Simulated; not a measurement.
input.yaml

```yaml
crystal:
  lattice:
    - [-2.6934965033, 3.0992012366, 1.3221173473]
    - [3.0992012366, -2.6934965033, 1.3221173473]
    - [1.8862351076, 1.8862351076, -0.5790683852]
  atoms:
    - { symbol: Rh, position: [0.0102247971, 0.9897752029, 0.0] }
    - { symbol: Rh, position: [0.7397752029, 0.2602247971, 0.5] }
hamiltonian:
  xc: rpbe
  pseudopotentials:
    kind: paw
    paw:
      Rh: "pseudopotentials/Rh.paw"
basis:
  ecutwfc: 420
  fft_grid_basis: typed
kpoints:
  mp_grid: { grid: [20, 20, 19], shift: [0, 0, 0] }
magnetization:
  spin_polarized: false
scf:
  occupations: { method: fermi_dirac, width: 0.1 }
output:
  write_density: true
  write_potential: true
  elf: true
  volumetric_format: npy
```

and its output:

```
Engine: dft, x86_64-unknown-linux-gnu
Pseudopotentials: kind: paw
Pseudopotential: Rh, paw, valence charge 17, recommended cutoff 420 eV (normal) 
Functional definition: RPBE
  parameter kappa = 0.804
  parameter beta = 0.06672455060314922
  exchange = rpbe_x(kappa = kappa, mu = beta*pi^2/3)
  correlation = pbe_c(beta = beta)
Crystal: 2 atoms, lattice volume = 30.253 Å³
Basis set: ecut = 420 eV, 613 PW (Γ)
Bands: 21, of which v1, the nominal top of the filled ones, is band 17 counted from 1 (16 counted from 0)
Symmetry: 4 space group operations
Space group: C2/c (ITA 15), of the structure as read, at distance tolerance 3.1e-5 Å
k-points: 2001 of 7600
Non-local potential: Rh, projectors of the file, l = 0: 3, l = 1: 2, l = 2: 2, l = 3: 1
PAW form: soft (Blöchl's): semilocal exchange-correlation on the pseudo side does not see the compensation charge
PAW frozen core: Rh, regenerated for the run's functional, and the local potential with it (the file was generated under x = pbe(κ = 0.804, μ = 0.2195149727645171), c = pbe(β = 0.06672455060314922))
PAW one-centre angular grid: Rh, 590 points (default); XC on 64 Gauss nodes
Initial density: superposition of atomic densities (neutral atoms: chi_scale 0, normalization atom), corrected by the library's trained network
Initial wavefunctions: pseudopotential atomic-orbital guess
Functional: x = rpbe, c = pbe(β = 0.06672455060314922)
SCF iter   1: F=—  HF=-12820.390868 eV  |F-HF|=—  |Δ(HF+E_count)|=         —  Δρ=1.21e-2  dr2=1.64e-2  ethr=1.77e-3  ⟨swp⟩=4.7  Hψ=163066  notcnv=0
SCF iter   2: F=—  HF=-12820.389496 eV  |F-HF|=—  |Δ(HF+E_count)|=   1.37e-3  Δρ=5.75e-3  dr2=3.71e-3  ethr=4.82e-5  ⟨swp⟩=2.1  Hψ=74802  notcnv=0
SCF iter   3: F=—  HF=-12820.389118 eV  |F-HF|=—  |Δ(HF+E_count)|=   3.78e-4  Δρ=1.02e-3  dr2=1.45e-4  ethr=1.09e-5  ⟨swp⟩=2.6  Hψ=62202  notcnv=0
SCF iter   4: F=—  HF=-12820.389140 eV  |F-HF|=—  |Δ(HF+E_count)|=   2.27e-5  Δρ=1.88e-4  dr2=7.44e-6  ethr=4.26e-7  ⟨swp⟩=2.5  Hψ=57036  notcnv=0
SCF iter   5: F=—  HF=-12820.389139 eV  |F-HF|=—  |Δ(HF+E_count)|=   1.32e-6  Δρ=8.03e-5  dr2=1.26e-6  ethr=2.19e-8  ⟨swp⟩=1.6  Hψ=58348  notcnv=0
SCF iter   6: F=-12820.389139 eV  HF=-12820.389139 eV  |F-HF|=3.19e-9  |Δ(HF+E_count)|=   1.59e-7  Δρ=2.72e-5  dr2=8.17e-8  ethr=2.94e-10  ⟨swp⟩=1.3  Hψ=115053  notcnv=0
SCF 1 converged in 6 iterations: F = -12820.389139 eV  dr2 = 8.17e-8
SCF converged after 6 iterations
Free energy (F): -12820.389139 eV
Harris-Foulkes:  -12820.389139 eV  (|F-HF|=3.19e-9)
Internal energy: -12820.292867 eV  (E = F + TS)
E sigma→0 (E₀):  -12820.341003 eV
Entropy (-TS):   -0.096272 eV (-48.136 meV/atom)
Fermi energy:    19.918278 eV
--- Per-component energies (eV) ---
  E_band       = -246.124467
  E_kinetic    = 1144.470874
  E_local      = -3453.611520  (includes V_loc(G=0)·N_el)
  E_nonlocal   = 708.624991
  E_hartree    = 1225.568300
  E_xc         = -442.935170
  E_vxc        = -555.209477  (∫ρ·V_xc dr)
  E_paw        = -7188.863442  (= ΣΔE_a)
  E_vpaw       = -541.528987  (= ΣTr[D̂ρ^β])
  E_aug_tail   = 0.001780  (compensation charges beyond the density's cutoff)
  E_ewald      = -4813.340459
  E_core_change = -0.208222  (= ΣΔE_core)
  E_smearing   = -0.096272  (= −TS)
  E_closure    = -0.000000  (closes the sum)
  Σ components = -12820.389139   (vs F -12820.389139, Δ=0.00e0)
--- Band table (eV; the first three rows and the last of 2001) ---
  k-point 0: bands = ["-58.7635", "-58.6314", "-27.0138", "-26.5084", "-26.3818", "-26.3092", "-26.2908", "-26.2607", "12.6765", "14.2220", "15.2644", "16.1905", "16.8010", "18.3145", "18.3939", "19.1684", "19.5807", "20.0880", "21.0610", "22.5476", "29.8196"]
  k-point 1: bands = ["-58.7617", "-58.6314", "-27.0083", "-26.5160", "-26.3804", "-26.3131", "-26.2906", "-26.2717", "12.7490", "14.2907", "15.2676", "16.2064", "16.7913", "18.3400", "18.3702", "19.0466", "19.6745", "20.0831", "20.6846", "22.9969", "29.8047"]
  k-point 2: bands = ["-58.7566", "-58.6316", "-26.9920", "-26.5377", "-26.3764", "-26.3250", "-26.3037", "-26.2903", "12.9618", "14.4899", "15.2754", "16.2471", "16.7687", "18.2992", "18.4143", "18.8089", "19.8318", "20.0517", "20.0730", "23.8573", "29.7606"]
  k-point 2000: bands = ["-58.6673", "-58.6658", "-26.9565", "-26.9539", "-26.3913", "-26.3884", "-26.3163", "-26.3010", "14.5152", "14.5240", "16.2153", "16.4332", "18.1455", "18.1476", "19.2259", "19.4297", "20.1342", "20.5511", "20.7231", "21.1457", "27.6566"]
```

Timing: the run behind this (2 atoms in its input) took 94 s of wall time on 2 threads (processor not recorded). The program was a development build.
